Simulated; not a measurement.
These are results of an electronic-structure code, DFT PBE, scalar-relativistic, plane waves, PAW, not measurements. All cells share a 420 eV cutoff and Γ-centred k meshes spaced at most about 0.3 Å⁻¹ (about 0.25 or finer for metals, 2π included). Spin is collinear in cells that carry moments; the others ran without spin or lost their moments.

Temperature and zero-point effects are left out.

Two relaxed structures of Mg5NiTe6:

A. (parallel moments up to 1.1 μB) Space group P-3m1 (No. 164), trigonal, a = 4.207 Å, c = 19.965 Å. Mg on a site of symmetry 3m is surrounded by 6 Te at 2.98 Å and 2 Mg at 3.45 Å; Mg on a site of symmetry -3m has 6 Te at 2.98 Å and 2 Mg at 3.45 Å; Mg on a second site of symmetry 3m has 6 Te at 2.97–2.98 Å, 1 Ni at 3.08 Å and 1 Mg at 3.45 Å; Ni is surrounded by 6 Te at 2.78 Å and 2 Mg at 3.08 Å; around Te on its first site lie 6 Mg at 2.98 Å; 2 more sites not described.

B. (no moments) Space group P-4m2 (No. 115), tetragonal, a = 4.609 Å, c = 18.293 Å. Around Mg on a site of symmetry 2mm lie 4 Te at 2.82 Å; around Mg on a second site of symmetry 2mm lie 4 Te at 2.82 Å; around Mg on a site of symmetry -4m2 lie 4 Te at 2.82 Å; Ni is surrounded by 4 Te at 2.52 Å; around Te on its first site lie 4 Mg at 2.82 Å; 2 more sites not described.

Question: Which form is favoured at zero pressure, and by what margin per atom?

Answer: B is lower, by 40 meV/atom. A has Mg and Ni ordered on nickel arsenide sites, space group P-3m1 (No. 164), 25.5 Å³/atom and a gap of 0.15 eV on its mesh; B has Mg and Ni ordered on zinc blende sites, space group P-4m2 (No. 115), 32.4 Å³/atom and no gap. Counting Te atoms around Mg and Ni (those within 1.25 times the shortest such distance or 1.15 times the sum of covalent radii, 1.27 where that leaves under three), A has Mg 6, Ni 6 and B has Mg 4, Ni 4. Their magnetic states differ too. The lower one is the more open, so pressure narrows the difference. Both come from invented guesses.

These runs have no spin–orbit coupling, which can matter for Te. Kohn–Sham gaps at this level usually fall short of measured ones. The missing spin–orbit coupling can work the other way here. The magnetic state reached may not be the lowest. Cells relaxed within their symmetry can be saddle points. Some structure types and database cells were kept out of the candidates from the start, so a known form may be missing.
